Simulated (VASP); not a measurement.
# SnTe (Fm-3m) in VASP: settings compared

The runs below take SnTe through electric field gradients, with r2SCAN, PBEsol.

Everything below comes from runs of VASP 6.6.1. Logs are shortened: lines on timing, memory, paths and dates and some standing lists are left out, and cuts for length are marked.

**The experiment to reproduce.**

A printed reference work, textbook reports, for a bulk crystal of SnTe at 300 K: band gap 0.18 eV (direct).

How close the calculation comes is told below.

**1. The cell of the first run**

The structure is cubic, space group Fm-3m (No. 225). Conventional cell: a = 6.302 Å, b = 6.302 Å, c = 6.302 Å, α = 90.00°, β = 90.00°, γ = 90.00°. Within 4.1 Å of Sn (site symmetry m-3m) lie 6 Te at 3.15 Å. Te (site symmetry m-3m) has 6 Sn at 3.15 Å within 4.1 Å.

**2. Electric field gradients, r2SCAN**

POSCAR

```
SnTe
1.0
    0.0000000000      3.1508500000      3.1508500000
    3.1508500000      0.0000000000      3.1508500000
    3.1508500000      3.1508500000      0.0000000000
Sn Te
1 1
Direct
    0.0000000000      0.0000000000      0.0000000000
    0.5000000000      0.5000000000      0.5000000000
```

INCAR.step1

```
SYSTEM = SnTe
  PREC = Accurate
  ENCUT = 440
  ISMEAR = -1
  SIGMA = 0.02
  LREAL = .False.
  LASPH = .True.
  NELM = 120
  NBANDS = 17
  GGA = PE
  ALGO = Normal
  EDIFF = 1E-5
  LWAVE = .True.
  LCHARG = .False.
  GGA_COMPAT = .False.
```

INCAR.step2

```
SYSTEM = SnTe
  PREC = Accurate
  ENCUT = 440
  EDIFF = 1E-8
  ISMEAR = -1
  SIGMA = 0.02
  LREAL = .False.
  LASPH = .True.
  NELM = 120
  ALGO = Normal
  ISIF = 2
  LWAVE = .False.
  LCHARG = .False.
  METAGGA = R2SCAN
  LMIXTAU = .True.
  LEFG = .True.
  NBANDS = 17
  ISTART = 1
  GGA_COMPAT = .False.
```

KPOINTS

```
regular mesh
0
Gamma
  8 8 8
  0 0 0
```

Potentials or basis: VASP PAW PBE potentials, release 64 (Sn_d, Te).

The run is started by

```console
cat potpaw_PBE.64/Sn_d/POTCAR potpaw_PBE.64/Te/POTCAR > POTCAR
cp INCAR.step1 INCAR
mpirun -np 1 vasp_std > vasp.out
cp INCAR.step2 INCAR
mpirun -np 1 vasp_std > vasp.out
```

OUTCAR:

```text
SYSTEM = SnTe
   PREC = Accurate
   ENCUT = 440
   EDIFF = 1E-8
   ISMEAR = -1
   LREAL = .False.
   LASPH = .True.
   NELM = 120
   ISIF = 2
   METAGGA = R2SCAN
   ISTART = 1

 ion  position               nearest neighbor table
   1  0.000  0.000  0.000-   2 3.15   2 3.15   2 3.15   2 3.15   2 3.15   2 3.15
   2  0.500  0.500  0.500-   1 3.15   1 3.15   1 3.15   1 3.15   1 3.15   1 3.15

  LATTYP: Found a face centered cubic cell.
 ALAT       =     6.3017000000

  Lattice vectors:

 A1 = (   0.0000000000,   3.1508500000,   3.1508500000)
 A2 = (   3.1508500000,   0.0000000000,   3.1508500000)
 A3 = (   3.1508500000,   3.1508500000,   0.0000000000)

Analysis of symmetry for initial positions (statically):
=====================================================================
 Subroutine PRICEL returns:
 Original cell was already a primitive cell.

 Routine SETGRP: Setting up the symmetry group for a
 face centered cubic supercell.

 Subroutine GETGRP returns: Found 48 space group operations
 (whereof 48 operations were pure point group operations)
 out of a pool of 48 trial point group operations.

The static configuration has the point symmetry O_h .

Analysis of symmetry for dynamics (positions and initial velocities):
=====================================================================
 Subroutine PRICEL returns:
 Original cell was already a primitive cell.

 Routine SETGRP: Setting up the symmetry group for a
 face centered cubic supercell.

 Subroutine GETGRP returns: Found 48 space group operations
 (whereof 48 operations were pure point group operations)
 out of a pool of 48 trial point group operations.

The dynamic configuration has the point symmetry O_h .

 Subroutine INISYM returns: Found 48 space group operations
 (whereof 48 operations are pure point group operations),
 and found     1 'primitive' translations

----------------------------------------------------------------------------------------

                                     Primitive cell

  volume of cell :      62.5624

  direct lattice vectors                    reciprocal lattice vectors
     0.000000000  3.150850000  3.150850000    -0.158687338  0.158687338  0.158687338
[... 122 lines left out ...]

 number of electron      19.9999997 magnetization

 Free energy of the ion-electron system (eV)
  ---------------------------------------------------
  ext. energy  EPLUGINS =         0.00000000
  ---------------------------------------------------
  free energy    TOTEN  =       -50.67379151 eV

  energy without entropy =      -50.67340002  energy(sigma->0) =      -50.67359576

 E-fermi :   7.1234     XC(G=0): -10.0683

 val. band max:        7.1080387223   @ k =   0.5000   0.0000   0.0000
 cond. band min:       7.1387338600   @ k =   0.5000   0.0000   0.0000
 fundamental gap:      0.0306951377
 Fermi energy:         7.1233693602

 k-point     1 :       0.0000    0.0000    0.0000
  band No.  band energies     occupation
      1     -15.7428      2.00000
      2     -15.7428      2.00000
      3     -15.7318      2.00000
      4     -15.7318      2.00000
      5     -15.7318      2.00000
      6      -6.4808      2.00000
[... 457 lines left out ...]
      4     -15.7266      2.00000
      5     -15.7233      2.00000
      6      -4.9195      2.00000
[... 9 lines left out ...]
     16      16.7674      0.00000
     17      17.0218      0.00000

 [... further k-points ...]

------------------------ aborting loop because EDIFF is reached ----------------------------------------

  FORCE on cell =-STRESS in cart. coord.  units (eV):
  Direction    XX          YY          ZZ          XY          YZ          ZX
  --------------------------------------------------------------------------------------
  -------------------------------------------------------------------------------------
  Total        0.6407943      0.6407943      0.6407943     -0.0000000     -0.0000000      0.0000000
  in kB       16.4102812     16.4102812     16.4102812     -0.0000000     -0.0000000      0.0000000
  external PRESSURE =      16.4102812 kB  Pullay stress =       0.0000000 kB

 VOLUME and BASIS-vectors are now :
 -----------------------------------------------------------------------------
  energy-cutoff  :      440.00
  volume of cell :       62.56
      direct lattice vectors                 reciprocal lattice vectors
     0.000000000  3.150850000  3.150850000    -0.158687338  0.158687338  0.158687338
     3.150850000  0.000000000  3.150850000     0.158687338 -0.158687338  0.158687338
     3.150850000  3.150850000  0.000000000     0.158687338  0.158687338 -0.158687338

 POSITION                                       TOTAL-FORCE (eV/Angst)
 -----------------------------------------------------------------------------------
      0.00000      0.00000      0.00000        -0.000000     -0.000000     -0.000000
      3.15085      3.15085      3.15085         0.000000      0.000000      0.000000
 -----------------------------------------------------------------------------------
    total drift:                               -0.000000      0.000000      0.000000

  FREE ENERGIE OF THE ION-ELECTRON SYSTEM (eV)
  ---------------------------------------------------
  free  energy   TOTEN  =       -50.6737915077 eV

  energy  without entropy=      -50.6734000180  energy(sigma->0) =      -50.67359576

 Electric field gradients (V/A^2)
---------------------------------------------------------------------
 ion       V_xx      V_yy      V_zz      V_xy      V_xz      V_yz
---------------------------------------------------------------------
   1       0.000    -0.000     0.000     0.003     0.003     0.003
   2      -0.000    -0.000    -0.000     0.000     0.000     0.000
---------------------------------------------------------------------

 Electric field gradients after diagonalization (V/A^2)
 (convention: |V_zz| > |V_xx| > |V_yy|)
----------------------------------------------------------------------
 ion       V_xx      V_yy      V_zz     asymmetry (V_yy - V_xx)/ V_zz
----------------------------------------------------------------------
   1      -0.003    -0.003     0.006       0.000
   2      -0.000    -0.000     0.000       0.000
----------------------------------------------------------------------

           NMR quadrupolar parameters

 Cq : quadrupolar parameter    Cq=e*Q*V_zz/h
 eta: asymmetry parameters     (V_yy - V_xx)/ V_zz
 Q  : nuclear electric quadrupole moment in mb (millibarn)
----------------------------------------------------------------------
 ion       Cq(MHz)       eta       Q (mb)
----------------------------------------------------------------------
   1       0.000       0.000       1.000
   2       0.000       0.000       1.000
----------------------------------------------------------------------
```

It took 2.7 min on 1 thread of Intel Xeon 8481C, shared host; peak memory 0.18 GiB.

What came out:

* Free energy: -50.6738 eV
* Pressure: 1.6 GPa
* Band gap on the k mesh: 0.03 eV
* Largest electric field gradient by atom: under 0.05 V/Å² on every atom

Caveat: semilocal functionals underestimate gaps, and a narrow one can read as zero; the PAW data sets were made with another functional, which shifts forces and pressure a little; spin-orbit coupling is left out, which moves the levels of the heavy elements.

(Continued in part 2 of 2.)
